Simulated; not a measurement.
**Phonon dispersion of GeF2**

All numbers below come from an electronic-structure code, DFT PBE, scalar-relativistic, plane waves, PAW. Settings: 420 eV plane-wave cutoff, Γ-centred 6×6×6 mesh, fixed occupations. No spin polarisation. Phonons by linear response, acoustic sum rule imposed.

Equilibrium structure at this level:
```xyz
3
Lattice="1.9588 1.1309 3.1998 -1.9588 1.1309 3.1998 0.0000 -2.2618 3.1998" Properties=species:S:1:pos:R:3 pbc="T T T"
Ge    0.0000    0.0000    4.7997
F     0.0000    0.0000    2.3999
F     0.0000    0.0000    7.1996
```

The structure comes from a generated guess, relaxed at this level; another structure or a mixture of phases may lie lower. The q mesh is coarse, so values between its points are rough.

Force constants from linear response on a 2×2×2 q mesh.

(1) Is the structure dynamically stable on the q mesh?

(2) Give the frequencies (cm⁻¹) at the zone-boundary points of high symmetry (interpolated where a point lies off the q mesh).

Answers

(1) No: at q = (0.000, 0.000, -0.500) a mode is imaginary, 129i cm⁻¹.

(2)
| point | q | frequencies |
| --- | --- | --- |
| T | 0.500 0.500 0.500 | 129i 129i 10 118 118 205 205 234 301 |
| H2 | 0.750 0.250 0.500 | 99i 70i 23i 22i 83 188 188 266 272 |
| H0 | 0.500 -0.250 0.250 | 99i 70i 23i 22i 83 188 188 266 272 |
| L | 0.500 0.000 0.000 | 130i 129i 10 118 118 205 205 234 301 |
| S0 | 0.375 -0.375 0.000 | 116i 61i 61i 77 79 186 198 221 308 |
| S2 | 0.625 0.000 0.375 | 116i 61i 61i 77 79 186 198 221 308 |
| F | 0.500 0.000 0.500 | 129i 129i 57i 69 69 180 180 221 349 |

Run time: a run of the PBE phonon calculation behind this took 2.2 min on one thread of Intel Xeon Platinum 8259CL (Skylake/Cascade Lake), with a peak memory of 0.66 GiB. Command: `dft run input.yaml --threads 1 --pin off --max-ram 2560MiB --backend cpu --events-out ev --progress --plain --runs-dir out`. The host was shared, so the time is rough. The program was a development build.
